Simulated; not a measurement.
# Ta2C: from a guess to a relaxed structure

Aim: relax a trial structure of Ta2C and see where it ends.

Method: DFT PBE, scalar-relativistic, plane waves, PAW.

### 1 Starting point

The structure is tetragonal, space group P4/mmm (No. 123). Conventional cell: a = 3.744 Å, b = 3.744 Å, c = 3.197 Å, α = 90.00°, β = 90.00°, γ = 90.00°. Ta (site symmetry 4/mmm) has 4 Ta at 2.65 Å as nearest neighbours. Around Ta (site symmetry 4/mmm) lie 2 C at 1.60 Å. C (site symmetry 4/mmm) is surrounded by 2 Ta at 1.60 Å.

Structure file:

```xyz
3
Lattice="3.7437 0.0000 0.0000 0.0000 3.7437 0.0000 0.0000 0.0000 3.1973" Properties=species:S:1:pos:R:3 pbc="T T T"
Ta    1.8719    1.8719    0.0000
Ta    0.0000    0.0000    0.0000
C     0.0000    0.0000    1.5986
```

A structure generator made this guess: random cell by space group and Wyckoff sites (P4/mmm, No. 123). Lengths come from tabulated atomic sizes and are only a guess.

### 2 Probe: one point on a coarse mesh

The input, input.yaml:

```yaml
crystal:
  lattice:
    - [3.74374324, 0.0, 0.0]
    - [0.0, 3.74374324, 0.0]
    - [0.0, 0.0, 3.19729808]
  atoms:
    - { symbol: Ta, position: [0.5, 0.5, 0.0] }
    - { symbol: Ta, position: [0.0, 0.0, 0.0] }
    - { symbol: C, position: [0.0, 0.0, 0.5] }
basis:
  ecutwfc: 420
kpoints:
  mp_grid: { grid: [4, 4, 6] }
hamiltonian:
  xc: pbe
scf:
  occupations: { method: gaussian, width: 0.1 }
  lower_state_search: "off"
output:
  forces: true
  stress: true
  eigenvalues: true
```

On the command line:

```
dft run input.yaml --threads 1 --pin off --max-ram 2560MiB --backend cpu --events-out ev --progress --plain --runs-dir out
```

Output (excerpt; [...] marks lines left out):

```text
[...]
SCF converged after 7 iterations
Free energy (F): -20102.954995 eV
[...]
E sigma→0 (E₀):  -20102.947364 eV
Entropy (-TS):   -0.015261 eV (-5.087 meV/atom)
Fermi energy:    16.988252 eV
[...]
--- Forces (eV/Å), atoms counted from 1 ---
  atom   1  Ta     0.00000000    -0.00000000     0.00000000
  atom   2  Ta     0.00000000     0.00000000     0.00000000
  atom   3  C      0.00000000     0.00000000     0.00000000
[...]
--- Stress (GPa, compression-positive) ---
       20.367162       0.000000       0.000000
        0.000000      20.367162       0.000000
        0.000000       0.000000     202.637794
  P = ⅓ Tr σ = 81.1240 GPa (811.240 kbar)
--- Band table (eV; the first three rows and the last of 24) ---
  k-point 0: bands = ["-51.4433", "-50.1603", "-18.9308", "-18.2594", "-18.2594", "-17.8728", "-16.4391", "-16.4391", "3.4888", "10.3716", "12.0645", "13.5763", "14.7639", "15.0518", "15.0518", "16.8078", "16.8078", "20.8583", "20.8583"]
[...]
```

It took 1 s on 1 thread of Intel Xeon Platinum 8488C (Sapphire Rapids), shared host; peak memory 0.35 GiB.

Read-out: pressure 81.1 GPa, largest force 0.00 eV/Å, gap on this mesh none (metal). A cheap, loose relaxation comes first.

### 3 Rough relaxation on the coarse mesh

Changes to input.yaml since step 2:

```diff
@@ -22 +22,6 @@
   eigenvalues: true
+relax:
+  adjacent_minimum: "off"
+  f_tol: 0.04
+  max_steps: 70
+  cell: { stress_tol: 0.4 }
```

On the command line:

```
dft run input.yaml --threads 1 --pin off --max-ram 2560MiB --backend cpu --events-out ev --progress --plain --runs-dir out
```

Output:

```text
Warning: RAYON_NUM_THREADS=1 ignored (pool sized by the plan → 1); use --threads N
Engine: dft, x86_64-unknown-linux-gnu
Pseudopotentials: kind: paw
Pseudopotential: Ta, paw, valence charge 13, recommended cutoff 420 eV (normal), Ta.paw
Pseudopotential: C, paw, valence charge 4, recommended cutoff 420 eV (normal), C.paw
Functional definition: PBE
  parameter kappa = 0.804
  parameter beta = 0.06672455060314922
  exchange = pbe_x(kappa = kappa, mu = beta*pi^2/3)
  correlation = pbe_c(beta = beta)
Crystal: 3 atoms, lattice volume = 44.812 Å³
Basis set: ecut = 420 eV, 883 PW (Γ), exchange–correlation on 54×54×48 points (8 copies of the dense FFT grid, shifted against one another)
Bands: 19, of which v1, the nominal top of the filled ones, is band 15 counted from 1 (14 counted from 0)
Symmetry: 16 space group operations
Space group: P4/mmm (ITA 123), of the structure as read, at distance tolerance 3.6e-5 Å
k-points: 24 of 96
Non-local potential: Ta, projectors of the file, l = 0: 3, l = 1: 2, l = 2: 2, l = 3: 1
Non-local potential: C, projectors of the file, l = 0: 2, l = 1: 2, l = 2: 1
PAW form: soft (Blöchl's): semilocal exchange-correlation on the pseudo side does not see the compensation charge
PAW one-centre angular grid: Ta, 590 points (default); XC on 64 Gauss nodes
PAW one-centre angular grid: C, 110 points (default); XC on 64 Gauss nodes
Initial density: superposition of atomic densities (neutral atoms: chi_scale 0, normalization atom), corrected by the library's trained network
Initial wavefunctions: pseudopotential atomic-orbital guess
Functional: x = pbe(κ = 0.804, μ = 0.2195149727645171), c = pbe(β = 0.06672455060314922)
SCF iter   1: F=—  HF=-20103.127117 eV  |F-HF|=—  |Δ(HF+E_count)|=         —  Δρ=3.61e-2  dr2=6.69e-1  ethr=1.77e-3  ⟨swp⟩=5.2  Hψ=2173  notcnv=0
preconditioner: auto → Kerker (q_TF=auto, 2.552 Å⁻¹)  [metal: Δε(μ)=0.046 eV  Ē_g=6.206 eV  σ=0.100 eV  W_gap=0.25  n_scr=10 (ndim 8)  ℏωp=20.8 eV  f_vac=0.000  D(μ)=3.80/eV (n_scr^D=46)]
SCF iter   2: F=—  HF=-20102.966430 eV  |F-HF|=—  |Δ(HF+E_count)|=   1.61e-1  Δρ=1.15e-2  dr2=5.89e-2  ethr=1.77e-3  ⟨swp⟩=2.0  Hψ=873  notcnv=0  defer=1
SCF iter   3: F=—  HF=-20102.954710 eV  |F-HF|=—  |Δ(HF+E_count)|=   1.17e-2  Δρ=3.65e-3  dr2=2.93e-3  ethr=1.96e-4  ⟨swp⟩=2.0  Hψ=625  notcnv=0  defer=2
SCF iter   4: F=—  HF=-20102.954970 eV  |F-HF|=—  |Δ(HF+E_count)|=   2.60e-4  Δρ=6.08e-4  dr2=2.38e-4  ethr=9.76e-6  ⟨swp⟩=2.4  Hψ=641  notcnv=0  defer=2
SCF iter   5: F=—  HF=-20102.954965 eV  |F-HF|=—  |Δ(HF+E_count)|=   5.30e-6  Δρ=2.18e-4  dr2=1.36e-5  ethr=7.94e-7  ⟨swp⟩=2.0  Hψ=538  notcnv=0  defer=2
SCF iter   6: F=—  HF=-20102.954994 eV  |F-HF|=—  |Δ(HF+E_count)|=   2.92e-5  Δρ=4.25e-5  dr2=6.21e-7  ethr=4.54e-8  ⟨swp⟩=2.0  Hψ=612  notcnv=0  defer=2
SCF iter   7: F=-20102.954995 eV  HF=-20102.954995 eV  |F-HF|=2.18e-9  |Δ(HF+E_count)|=   1.45e-7  Δρ=1.14e-5  dr2=7.65e-8  ethr=3.33e-10  ⟨swp⟩=6.0  Hψ=1908  notcnv=0
SCF 1 converged in 7 iterations: F = -20102.954995 eV  dr2 = 7.65e-8
relax step   1: F+E_penalty+E_count = -20102.95499454 eV  Δ(F+E_penalty+E_count) = +0.000e0 eV  max|allowed force component| = 1.315e-31 eV/Å  Δτ_max = 0.0000 Å  P = +81.124 GPa  Ω = 44.812 Å³  (7 SCF iters, dr2 threshold 1.00e-7 eV, accepted)
Crystal: 3 atoms, lattice volume = 47.700 Å³
Basis set: ecut = 420 eV, 931 PW (Γ), exchange–correlation on 54×54×48 points (8 copies of the dense FFT grid, shifted against one another)
Initial density: handed on by an earlier stage of this run
Initial wavefunctions: those handed on with the density
iter 1 solved again at ethr=1.05e-3 eV; its pass at ethr=3.10e-3 eV (dr2=3.15e-1 eV) is discarded
SCF iter   1: F=—  HF=-20105.414456 eV  |F-HF|=—  |Δ(HF+E_count)|=         —  Δρ=2.14e-2  dr2=3.22e-1  ethr=1.05e-3  ⟨swp⟩=1.0  Hψ=2975  notcnv=0
preconditioner: auto → Kerker (q_TF=auto, 2.525 Å⁻¹)  [metal: Δε(μ)=0.067 eV  Ē_g=5.620 eV  σ=0.100 eV  W_gap=0.36  n_scr=18 (ndim 8)  ℏωp=20.1 eV  f_vac=0.000  D(μ)=4.09/eV (n_scr^D=48)]
SCF iter   2: F=—  HF=-20105.352372 eV  |F-HF|=—  |Δ(HF+E_count)|=   6.21e-2  Δρ=5.92e-3  dr2=1.94e-2  ethr=1.05e-3  ⟨swp⟩=2.0  Hψ=688  notcnv=0
SCF iter   3: F=—  HF=-20105.348489 eV  |F-HF|=—  |Δ(HF+E_count)|=   3.88e-3  Δρ=2.01e-3  dr2=1.87e-3  ethr=6.45e-5  ⟨swp⟩=2.0  Hψ=732  notcnv=0
SCF iter   4: F=—  HF=-20105.348236 eV  |F-HF|=—  |Δ(HF+E_count)|=   2.53e-4  Δρ=5.91e-4  dr2=2.47e-4  ethr=6.23e-6  ⟨swp⟩=2.0  Hψ=602  notcnv=0
SCF iter   5: F=—  HF=-20105.348234 eV  |F-HF|=—  |Δ(HF+E_count)|=   1.90e-6  Δρ=1.97e-4  dr2=2.06e-5  ethr=8.24e-7  ⟨swp⟩=2.2  Hψ=562  notcnv=0
SCF iter   6: F=—  HF=-20105.348242 eV  |F-HF|=—  |Δ(HF+E_count)|=   7.08e-6  Δρ=4.26e-5  dr2=7.96e-7  ethr=6.87e-8  ⟨swp⟩=2.0  Hψ=583  notcnv=0
SCF iter   7: F=-20105.348242 eV  HF=-20105.348242 eV  |F-HF|=3.69e-9  |Δ(HF+E_count)|=   4.30e-7  Δρ=7.55e-6  dr2=2.32e-8  ethr=1.00e-9  ⟨swp⟩=5.4  Hψ=1845  notcnv=0
SCF 2 converged in 7 iterations: F = -20105.348242 eV  dr2 = 2.32e-8
relax step   2: F+E_penalty+E_count = -20105.34824194 eV  Δ(F+E_penalty+E_count) = -2.393e0 eV  max|allowed force component| = 9.672e-30 eV/Å  Δτ_max = 0.0000 Å  P = +55.659 GPa  Ω = 47.700 Å³  energy of the carried Pulay correction = -2.651e-3 eV  (7 SCF iters, dr2 threshold 3.00e-7 eV, accepted)
Crystal: 3 atoms, lattice volume = 50.422 Å³
Basis set: ecut = 420 eV, 995 PW (Γ), exchange–correlation on 54×54×48 points (8 copies of the dense FFT grid, shifted against one another)
iter 1 solved again at ethr=9.52e-4 eV; its pass at ethr=3.10e-3 eV (dr2=2.86e-1 eV) is discarded
SCF iter   1: F=—  HF=-20107.068551 eV  |F-HF|=—  |Δ(HF+E_count)|=         —  Δρ=2.00e-2  dr2=2.96e-1  ethr=9.52e-4  ⟨swp⟩=1.0  Hψ=2942  notcnv=0
preconditioner: auto → Resta (q_TF=auto, 2.502 Å⁻¹)  ε∞=14.4  [insulator: Δε(μ)=0.120 eV  Ē_g=5.337 eV  σ=0.100 eV  W_gap=0.52  n_scr=18 (ndim 8)  ℏωp=19.6 eV  f_vac=0.000  D(μ)=1.38/eV (n_scr^D=6)  ε∞_Penn≈14.4]
SCF iter   2: F=—  HF=-20107.025232 eV  |F-HF|=—  |Δ(HF+E_count)|=   4.33e-2  Δρ=8.51e-3  dr2=5.76e-2  ethr=9.52e-4  ⟨swp⟩=2.0  Hψ=559  notcnv=0
preconditioner: auto → Kerker (q_TF=auto, 2.502 Å⁻¹)  [metal: Δε(μ)=0.075 eV  Ē_g=5.365 eV  σ=0.100 eV  W_gap=0.38  n_scr=18 (ndim 8)  ℏωp=19.6 eV  f_vac=0.000  D(μ)=1.90/eV (n_scr^D=18)]
SCF iter   3: F=—  HF=-20107.014960 eV  |F-HF|=—  |Δ(HF+E_count)|=   1.03e-2  Δρ=1.23e-3  dr2=7.40e-4  ethr=1.92e-4  ⟨swp⟩=2.0  Hψ=580  notcnv=0
SCF iter   4: F=—  HF=-20107.014963 eV  |F-HF|=—  |Δ(HF+E_count)|=   3.41e-6  Δρ=3.81e-4  dr2=1.05e-4  ethr=2.47e-6  ⟨swp⟩=2.0  Hψ=673  notcnv=0
SCF iter   5: F=—  HF=-20107.015007 eV  |F-HF|=—  |Δ(HF+E_count)|=   4.41e-5  Δρ=9.20e-5  dr2=5.31e-6  ethr=3.51e-7  ⟨swp⟩=2.0  Hψ=605  notcnv=0
SCF iter   6: F=-20107.015009 eV  HF=-20107.015009 eV  |F-HF|=2.18e-8  |Δ(HF+E_count)|=   2.03e-6  Δρ=1.80e-5  dr2=1.76e-7  ethr=1.00e-9  ⟨swp⟩=4.0  Hψ=1956  notcnv=0
the search or the solves at the SCF's close seem to have found levels that the self-consistency loop had missed (the run counts 1). By its estimate they hold under 1e-12 electrons; where the run keeps them, the occupations were computed again with them
SCF 3 converged in 6 iterations: F = -20107.015009 eV  dr2 = 1.76e-7
relax step   3: F+E_penalty+E_count = -20107.01500938 eV  Δ(F+E_penalty+E_count) = -1.667e0 eV  max|allowed force component| = 8.250e-30 eV/Å  Δτ_max = 0.0000 Å  P = +37.060 GPa  Ω = 50.422 Å³  energy of the carried Pulay correction = -4.893e-3 eV  (6 SCF iters, dr2 threshold 3.00e-7 eV, accepted)
[... from here on, the SCF cycles and remarks between the steps are left out ...]
relax step   4: F+E_penalty+E_count = -20108.16703759 eV  Δ(F+E_penalty+E_count) = -1.152e0 eV  max|allowed force component| = 6.048e-30 eV/Å  Δτ_max = 0.0000 Å  P = +24.667 GPa  Ω = 52.853 Å³  energy of the carried Pulay correction = -6.641e-3 eV  (6 SCF iters, dr2 threshold 3.00e-7 eV, accepted)
relax step   5: F+E_penalty+E_count = -20108.95209320 eV  Δ(F+E_penalty+E_count) = -7.851e-1 eV  max|allowed force component| = 2.136e-30 eV/Å  Δτ_max = 0.0000 Å  P = +14.321 GPa  Ω = 55.141 Å³  energy of the carried Pulay correction = -8.091e-3 eV  (6 SCF iters, dr2 threshold 3.00e-7 eV, accepted)
relax step   6: F+E_penalty+E_count = -20109.34350114 eV  Δ(F+E_penalty+E_count) = -3.914e-1 eV  max|allowed force component| = 1.315e-31 eV/Å  Δτ_max = 0.0000 Å  P = +5.891 GPa  Ω = 57.063 Å³  energy of the carried Pulay correction = -9.074e-3 eV  (6 SCF iters, dr2 threshold 3.00e-7 eV, accepted)
relax step   7: F+E_penalty+E_count = -20109.41907322 eV  Δ(F+E_penalty+E_count) = -7.557e-2 eV  max|allowed force component| = 0.000e0 eV/Å  Δτ_max = 0.0000 Å  P = +0.927 GPa  Ω = 58.689 Å³  energy of the carried Pulay correction = -1.009e-2 eV  (6 SCF iters, dr2 threshold 3.00e-7 eV, accepted)
relax step   8: F+E_penalty+E_count = -20109.42411119 eV  Δ(F+E_penalty+E_count) = -5.038e-3 eV  max|allowed force component| = 6.377e-30 eV/Å  Δτ_max = 0.0000 Å  P = -0.079 GPa  Ω = 58.969 Å³  energy of the carried Pulay correction = -1.017e-2 eV  (6 SCF iters, dr2 threshold 3.00e-7 eV, accepted)
relax step   9: F+E_penalty+E_count = -20109.51945873 eV  Δ(F+E_penalty+E_count) = -9.535e-2 eV  max|allowed force component| = 1.315e-31 eV/Å  Δτ_max = 0.0000 Å  P = +1.372 GPa  Ω = 58.969 Å³  stress off target by 3.59e0 GPa  SCF on the basis re-selected at this cell (its energy is not comparable with the rows above)  (7 SCF iters)
relax step  10: F+E_penalty+E_count = -20109.52445184 eV  Δ(F+E_penalty+E_count) = -4.993e-3 eV  max|allowed force component| = 8.250e-30 eV/Å  Δτ_max = 0.0000 Å  P = -0.029 GPa  Ω = 59.512 Å³  energy of the carried Pulay correction = -4.641e-4 eV  (6 SCF iters, dr2 threshold 3.00e-7 eV, accepted)
iter 1 solved again at ethr=2.82e-8 eV; its pass at ethr=3.10e-3 eV (dr2=8.47e-6 eV) is discarded
SCF iter   1: F=—  HF=-20109.524852 eV  |F-HF|=—  |Δ(HF+E_count)|=         —  Δρ=1.70e-4  dr2=5.56e-7  ethr=2.82e-8  ⟨swp⟩=3.5  Hψ=3421  notcnv=0
preconditioner: auto → Kerker (q_TF=auto, 2.434 Å⁻¹)  [metal: Δε(μ)=0.043 eV  Ē_g=4.634 eV  σ=0.100 eV  W_gap=0.23  n_scr=18 (ndim 8)  ℏωp=18.0 eV  f_vac=0.000  D(μ)=3.74/eV (n_scr^D=32)]
SCF iter   2: F=—  HF=-20109.525003 eV  |F-HF|=—  |Δ(HF+E_count)|=   1.51e-4  Δρ=8.67e-5  dr2=1.40e-7  ethr=1.85e-9  ⟨swp⟩=2.0  Hψ=599  notcnv=0
iter 3 did not close the SCF: its close was put off for the readings that it lacked (scf_convergence_deferred on its scf_iter line)
SCF iter   3: F=-20109.525041 eV  HF=-20109.525041 eV  |F-HF|=2.05e-9  |Δ(HF+E_count)|=   3.75e-5  Δρ=1.84e-6  dr2=1.87e-9  ethr=4.67e-10  ⟨swp⟩=2.0  Hψ=575  notcnv=0
iter 4 did not close the SCF: its close was put off for the readings that it lacked (scf_convergence_deferred on its scf_iter line)
SCF iter   4: F=-20109.525041 eV  HF=-20109.525041 eV  |F-HF|=5.64e-10  |Δ(HF+E_count)|=   2.45e-9  Δρ=5.27e-7  dr2=1.29e-10  ethr=6.24e-12  ⟨swp⟩=2.0  Hψ=609  notcnv=0
iter 5 did not close the SCF: its close was put off for the readings that it lacked (scf_convergence_deferred on its scf_iter line)
SCF iter   5: F=-20109.525041 eV  HF=-20109.525041 eV  |F-HF|=7.28e-12  |Δ(HF+E_count)|=  5.82e-10  Δρ=1.98e-7  dr2=3.47e-11  ethr=1.00e-12  ⟨swp⟩=1.1  Hψ=459  notcnv=0
SCF iter   6: F=-20109.525041 eV  HF=-20109.525041 eV  |F-HF|=7.28e-12  |Δ(HF+E_count)|=  2.18e-11  Δρ=6.61e-8  dr2=4.21e-12  ethr=1.00e-12  ⟨swp⟩=2.0  Hψ=1158  notcnv=0
SCF 11 converged in 6 iterations: F = -20109.525041 eV  dr2 = 4.21e-12
relax step  11: F+E_penalty+E_count = -20109.52504063 eV  Δ(F+E_penalty+E_count) = -5.888e-4 eV  max|allowed force component| = 5.916e-30 eV/Å  Δτ_max = 0.0000 Å  P = -0.025 GPa  Ω = 59.512 Å³  stress off target by 1.25e-1 GPa  SCF on the basis re-selected at this cell (its energy is not comparable with the rows above)  (6 SCF iters)
basis re-selected at this cell: Δ(F+E_penalty+E_count) = -5.888e-4 eV, ΔP = +0.004 GPa vs the last step (what re-selecting the basis moved, of the pressure what is left beyond the Pulay correction that the steps carried, after the strain that the cell walked since its last selection, with what the two solves' SCF thresholds leave and, on support functions, any second-order correction that the steps lacked; it is no measure of the basis error at this ecutwfc). This SCF's stress stands 1.25e-1 GPa from its target on what of the cell is left free (relax.cell.stress_tol is 4.00e-1 GPa) and its largest allowed force component is 5.92e-30 eV/Å (relax.f_tol is 4.00e-2 eV/Å): within both
SCF converged after 6 iterations
Free energy (F): -20109.525041 eV
Harris-Foulkes:  -20109.525041 eV  (|F-HF|=7.28e-12)
Internal energy: -20109.506318 eV  (E = F + TS)
E sigma→0 (E₀):  -20109.515679 eV
Entropy (-TS):   -0.018723 eV (-6.241 meV/atom)
Fermi energy:    11.665021 eV
--- Per-component energies (eV) ---
  E_band       = -381.973424
  E_kinetic    = 809.295471
  E_local      = -1929.014575  (includes V_loc(G=0)·N_el)
  E_nonlocal   = 59.547090
  E_hartree    = 684.812048
  E_xc         = -479.502740
  E_vxc        = -460.279799  (∫ρ·V_xc dr)
  E_paw        = -16891.619148  (= ΣΔE_a)
  E_vpaw       = -231.146081  (= ΣTr[D̂ρ^β])
  E_aug_tail   = 0.000312  (compensation charges beyond the density's cutoff)
  E_ewald      = -2363.024777
  E_smearing   = -0.018723  (= −TS)
  E_closure    = 0.000000  (closes the sum)
  Σ components = -20109.525041   (vs F -20109.525041, Δ=0.00e0)
--- Forces (eV/Å), atoms counted from 1 ---
  atom   1  Ta     0.00000000     0.00000000     0.00000000
  atom   2  Ta     0.00000000     0.00000000     0.00000000
  atom   3  C      0.00000000     0.00000000     0.00000000
  max |Σ_I F_I| component: 1.10e-29 eV/Å
--- Stress (GPa, compression-positive) ---
       -0.099274       0.000000       0.000000
        0.000000      -0.099274       0.000000
        0.000000       0.000000       0.124569
  P = ⅓ Tr σ = -0.0247 GPa (-0.247 kbar)
--- Band table (eV; the first three rows and the last of 24) ---
  k-point 0: bands = ["-56.8730", "-55.4697", "-23.5625", "-23.5177", "-23.5177", "-22.0193", "-21.9088", "-21.9088", "1.0601", "6.3567", "7.5906", "8.7584", "11.1035", "11.2892", "11.2892", "11.4188", "11.6657", "11.6657", "15.5809"]
  k-point 1: bands = ["-56.8729", "-55.4697", "-23.5657", "-23.5174", "-23.5174", "-22.0239", "-21.9084", "-21.9084", "1.3955", "6.3456", "7.6231", "8.7686", "10.1931", "10.1931", "10.2582", "11.4349", "12.8733", "12.8733", "15.7708"]
  k-point 2: bands = ["-56.8728", "-55.4697", "-23.5722", "-23.5167", "-23.5167", "-22.0332", "-21.9075", "-21.9075", "2.2911", "6.1152", "7.6898", "8.4527", "8.7892", "9.3661", "9.3661", "12.3146", "13.6273", "13.6273", "15.6079"]
  k-point 23: bands = ["-56.8631", "-55.4767", "-23.6728", "-23.6728", "-23.5526", "-22.0473", "-21.8163", "-21.8163", "3.6946", "7.3524", "7.4818", "7.4818", "9.0243", "9.1095", "13.4766", "13.7152", "13.9319", "13.9319", "14.0014"]
--- Relaxed structure (9 steps of the walk, 9 accepted, 2 SCFs on fresh bases) ---
  F+E_penalty+E_count = -20109.52504063 eV   max|allowed force component| = 5.916e-30 eV/Å   (the final SCF, on the basis selected at the relaxed cell)
  cell:  # Å, volume = 59.5118 Å³
    - [3.794472471039847, 3.5523807708079358e-34, 0.0]
    - [3.5523807708079358e-34, 3.794472471039847, 0.0]
    - [0.0, 0.0, 4.133334716848912]
  atoms:
    - { symbol: Ta, position: [0.5, 0.5, 0.0] }
    - { symbol: Ta, position: [-5.061503345847851e-36, 5.3168810994431525e-37, 0.0] }
    - { symbol: C, position: [-3.7678684956683765e-36, -5.861128771039695e-37, 0.5] }
```

It took 13 s on 1 thread of Intel Xeon Platinum 8488C (Sapphire Rapids), shared host; peak memory 0.37 GiB.

Step by step:

| step | energy from step 1 (eV/cell) | largest force component (eV/Å) | pressure (GPa) | volume (Å³) |
| --- | --- | --- | --- | --- |
| 1 | 0.0000 | 0.0000 | 81.12 | 44.81 |
| 2 | -2.3932 | 0.0000 | 55.66 | 47.70 |
| 3 | -4.0600 | 0.0000 | 37.06 | 50.42 |
| 4 | -5.2120 | 0.0000 | 24.67 | 52.85 |
| 5 | -5.9971 | 0.0000 | 14.32 | 55.14 |
| 6 | -6.3885 | 0.0000 | 5.89 | 57.06 |
| 7 | -6.4641 | 0.0000 | 0.93 | 58.69 |
| 8 | -6.4691 | 0.0000 | -0.08 | 58.97 |
| 9 | -6.5645 | 0.0000 | 1.37 | 58.97 |
| 10 | -6.5695 | 0.0000 | -0.03 | 59.51 |
| 11 | -6.5700 | 0.0000 | -0.02 | 59.51 |

Step 1 is the start. Steps 9, 11 each repeat the geometry before them on a plane-wave basis chosen anew, so the energy can jump there without any move.

|  | before | after | change |
| --- | --- | --- | --- |
| a (Å) | 3.744 | 3.794 | +1.4 % |
| b (Å) | 3.744 | 3.794 | +1.4 % |
| c (Å) | 3.197 | 4.133 | +29.3 % |
| volume (Å³/atom) | 14.94 | 19.84 | +32.8 % |
| shortest distance (Å) | 1.599 | 2.067 | +29.3 % |
| space group (0.01 Å) | P4/mmm | P4/mmm | same |

The run keeps the 16 symmetry operations of the start, so it could not have lowered the symmetry.

(Part 1 of 2 ends here.)
